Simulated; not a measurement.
**Levels of theory for AlBP₂ (ordering on zincblende)**

All numbers come from an electronic-structure code. These are computed values for a spin-unpolarised cell that may be hypothetical; none is a measurement.

The cell is an ordered 4-atom cell of AlBP₂ on the zincblende lattice (R3m); cell and atoms were relaxed with r2SCAN. It is trigonal, R3m (No. 160); a = 3.529 Å, c = 17.851 Å in the conventional setting, 16.05 Å³ an atom. B has 4 P at 1.97–2.13 Å; Al has 4 P at 2.26–2.37 Å; P has 3 B at 2.13 Å and 1 Al at 2.37 Å; P has 1 B at 1.97 Å and 3 Al at 2.26 Å.

Relaxed lattice by functional, symmetry kept:

| functional | k mesh | a (Å) | c (Å) | volume (Å³/atom) |
| --- | --- | --- | --- | --- |
| PBE | 8×8×8 | 3.537 | 17.933 | 16.19 |
| r2SCAN | 8×8×8 | 3.529 | 17.851 | 16.05 |

Band edges at fixed r2SCAN geometry:

| level | k mesh | gap (eV) | kind | edges | least direct gap (eV) | rough cost |
| --- | --- | --- | --- | --- | --- | --- |
| r2SCAN | 8×8×8 | 0.86 | indirect | Γ → (0.151, -0.432, -0.432) | 1.80 | 22 core-seconds |
| HSE06 | 6×6×6 | 1.29 | indirect | Γ → (0.151, -0.432, -0.432) | 2.35 | 6 core-minutes |
| PBE0 | 6×6×6 | 1.97 | indirect | Γ → (0.151, -0.432, -0.432) | 3.04 | 6 core-minutes |

Wave cutoffs: 420 eV, 500 eV (r2SCAN).
Points off the special ones are mesh points or PBE's searched band edges, reused at the other levels. PBE's own run along the path (0.68 eV) came before the search for the edges and missed one, so it isn't listed.
Costs come from shared machines and give only the order. The runs had 2 threads of Arm Neoverse V1, on a shared host.

The HSE06 gap is indirect, 1.29 eV (Γ to k = (0.151, -0.432, -0.432)), below the direct gap of 2.35 eV at Γ.

All these functionals give a gap of the same kind, indirect.

r2SCAN (ground state on 8×8×8): The electronic dielectric tensor ε∞ is 8.84 along x and y, 8.83 along z. Born charges, averaged over directions: B +0.81, Al +2.06, P -1.93 to -0.94 e.

Coordinates of k points refer to the reciprocal vectors of the primitive cell of the runs.
